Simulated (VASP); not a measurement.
Input of a VASP 6.6.1 run:

File INCAR:

```
SYSTEM = Cl
ALGO = Normal
EDIFF = 1E-6
EDIFFG = -0.03
ENCUT = 400
GGA = PE
IBRION = 2
ISIF = 2
ISMEAR = 0
ISYM = 0
IVDW = 12
LASPH = .TRUE.
LCHARG = .FALSE.
LREAL = .FALSE.
LWAVE = .FALSE.
NELM = 80
NSW = 120
PREC = Accurate
SIGMA = 0.01
```

The input KPOINTS:

```
k-points
0
G
  1 1 1
  0 0 0
```

The input POSCAR:

```
Cl
1.0
   12.2435518912      0.0000000000      0.0000000000
    0.0000000000     12.7435518912      0.0000000000
    0.0000000000      0.0000000000     13.2435518912
Cl
2
Selective dynamics
Direct
    0.5070694911      0.4647347349      0.5658264454  F F F
    0.4929305089      0.5431123709      0.4341735546  T T T
```

Potentials or basis: VASP PAW PBE potentials, release 64 (Cl).

Launch:

```bash
$ cat potpaw_PBE.64/Cl/POTCAR > POTCAR
$ mpirun -np 1 vasp_gam > vasp.out
```

**Question.** What does it give for the energy gained by relaxing?

**Answer.** 2.5 meV/atom.

**Question.** Estimate the gap between the frontier levels.

**Answer.** 3.06 eV.

**Question.** Predict the dispersion energy per atom.

**Answer.** -0.014 eV.

Final structure:
```
Cl
1.0
    12.24355    0.00000    0.00000
     0.00000   12.74355    0.00000
     0.00000    0.00000   13.24355
Cl
2
Direct
  0.50707 0.46473 0.56583
  0.49309 0.54221 0.43569
```

Run time: the PBE+D3(BJ) relaxation behind this (2 atoms in its input) took 1.8 min of wall time on one MPI rank of AMD EPYC 9R14 (Zen 4). The host was shared with other jobs, which can slow a run.
